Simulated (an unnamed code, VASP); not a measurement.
BP in VASP and in the unnamed code

The input INCAR:

```
SYSTEM = BP
PREC = Accurate ; ENCUT = 520
EDIFF = 1E-7 ; ISMEAR = -1
SIGMA = 0.08 ; LREAL = .FALSE.
LASPH = .TRUE. ; NELM = 100
ALGO = Normal ; ISIF = 2
LWAVE = .FALSE. ; LCHARG = .FALSE.
NBANDS = 11
```

The input KPOINTS:

```
regular mesh
0
G
  15 15 15
  0 0 0
```

File POSCAR:

```
BP
1.0
    0.0000000000      1.9347179337      1.9347179337
    1.9347179337      0.0000000000      1.9347179337
    1.9347179337      1.9347179337      0.0000000000
B P
1 1
Direct
    0.0000000000      0.0000000000      0.0000000000
    0.2500000000      0.2500000000      0.2500000000
```

Input for the unnamed code:

```yaml
crystal:
  lattice:
    - [0.0, 1.9347179337, 1.9347179337]
    - [1.9347179337, 0.0, 1.9347179337]
    - [1.9347179337, 1.9347179337, 0.0]
  atoms:
    - { symbol: B, position: [0.0, 0.0, 0.0] }
    - { symbol: P, position: [0.25, 0.25, 0.25] }
kpoints:
  mp_grid: { grid: [15, 15, 15] }
scf:
  occupations: { method: fermi_dirac, width: 0.08 }
hamiltonian:
  xc: lda
  pseudopotentials: { kind: paw }
output:
  forces: true
  stress: true
  eigenvalues: true
  populations: true
```

Change from the starting cell: volume scaled by 0.64, PAW files.

Alike in both runs: task single point; functional LDA; k mesh 15 × 15 × 15; occupations fermi-dirac, width 0.08 eV; no spin polarisation.

|  | VASP | unnamed code |
| --- | --- | --- |
| version | VASP 6.6.1 | unnamed code |
| potentials or method | VASP PAW LDA potentials, release 64 (B, P) | PAW with the unnamed code's default frozen-core files, scalar-relativistic |
| plane-wave cutoff (eV) | 520 | 420 |
| valence electrons in the cell | 8 | 8 |

|  | VASP | unnamed code | unnamed code less VASP |
| --- | --- | --- | --- |
| pressure (GPa) | 175.3 | 176.2 | +0.95 |

Caveats: the cell as given lies far from equilibrium; so large a pressure means that the cell lies far from this level's equilibrium, or that cutoff or potentials fall short (VASP); an odd mesh through Γ misses points on the zone boundary, where band edges often lie.

Time and hardware:

|  | VASP | unnamed code |
| --- | --- | --- |
| wall time | not given | 0.87 s |
| run on | 1 core | 1 thread |
| processor | Intel Xeon 6975P-C (Granite Rapids) | AMD EPYC 9R45 (Zen 5) |
| launch command | `mpirun -np 1 vasp_std > vasp.out` | `dft run input.yaml --threads 1 --pin off --max-ram 2048MiB --backend cpu --events-out ev --progress --plain --runs-dir out` |

Each run was timed once on a host shared with other jobs, which can slow it. A time includes anything else that the run computed. The unnamed code was a development build.
